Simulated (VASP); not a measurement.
# Cr: band structure

Cr, Cmcm (no. 63), 2 atoms in the cell. PBE; PAW potentials Cr_pv (PBE set).

What the run is for: bands; Route: KPOINTS_OPT.

## Input

INCAR:
```
SYSTEM = Cr
  ALGO = Normal
  EDIFF = 1E-7
  ENCUT = 520
  GGA = PE
  GGA_COMPAT = .FALSE.
  ISMEAR = 1
  ISPIN = 2
  KPAR = 8
  LASPH = .TRUE.
  LCHARG = .FALSE.
  LMAXMIX = 4
  LORBIT = 11
  LREAL = .FALSE.
  LWAVE = .FALSE.
  MAGMOM = 3 3
  NBANDS = 41
  NELM = 200
  PREC = Accurate
  SIGMA = 0.05
```

KPOINTS:
```
Automatic mesh
0
Gamma
  21 21 11
  0 0 0
```

KPOINTS_OPT:
```
path GXSRAZGYX1A1TY,ZT
12
line-mode
reciprocal
 0.0000000000  0.0000000000  0.0000000000  G
 0.3040453018  0.3040453018  0.0000000000  X

 0.3040453018  0.3040453018  0.0000000000  X
 0.0000000000  0.5000000000  0.0000000000  S

 0.0000000000  0.5000000000  0.0000000000  S
 0.0000000000  0.5000000000  0.5000000000  R

 0.0000000000  0.5000000000  0.5000000000  R
 0.3040453018  0.3040453018  0.5000000000  A

 0.3040453018  0.3040453018  0.5000000000  A
 0.0000000000  0.0000000000  0.5000000000  Z

 0.0000000000  0.0000000000  0.5000000000  Z
 0.0000000000  0.0000000000  0.0000000000  G

 0.0000000000  0.0000000000  0.0000000000  G
-0.5000000000  0.5000000000  0.0000000000  Y

-0.5000000000  0.5000000000  0.0000000000  Y
-0.3040453018  0.6959546982  0.0000000000  X1

-0.3040453018  0.6959546982  0.0000000000  X1
-0.3040453018  0.6959546982  0.5000000000  A1

-0.3040453018  0.6959546982  0.5000000000  A1
-0.5000000000  0.5000000000  0.5000000000  T

-0.5000000000  0.5000000000  0.5000000000  T
-0.5000000000  0.5000000000  0.0000000000  Y

 0.0000000000  0.0000000000  0.5000000000  Z
-0.5000000000  0.5000000000  0.5000000000  T
```

POSCAR:
```
Cr
1.0
    1.1470505050     -2.4670251200      0.0000000000
    1.1470505050      2.4670251200      0.0000000000
    0.0000000000      0.0000000000      4.0643107400
Cr
2
Direct
    0.8705325800      0.1294674200      0.7500000000
    0.1294674200      0.8705325800      0.2500000000
```

Commands:
```
cat potpaw_PBE.64/Cr_pv/POTCAR > POTCAR
mpirun -np 8 vasp_std > vasp.out
```

## Result

- Smallest gap over path and mesh (eV): 0.000
- Fermi level (eV): 11.010

Limits: The moments start parallel; another order may lie lower.

VASP 6.6.1 took 92 s on 8 cores (Intel Xeon 6975P-C (Granite Rapids)), a shared host.
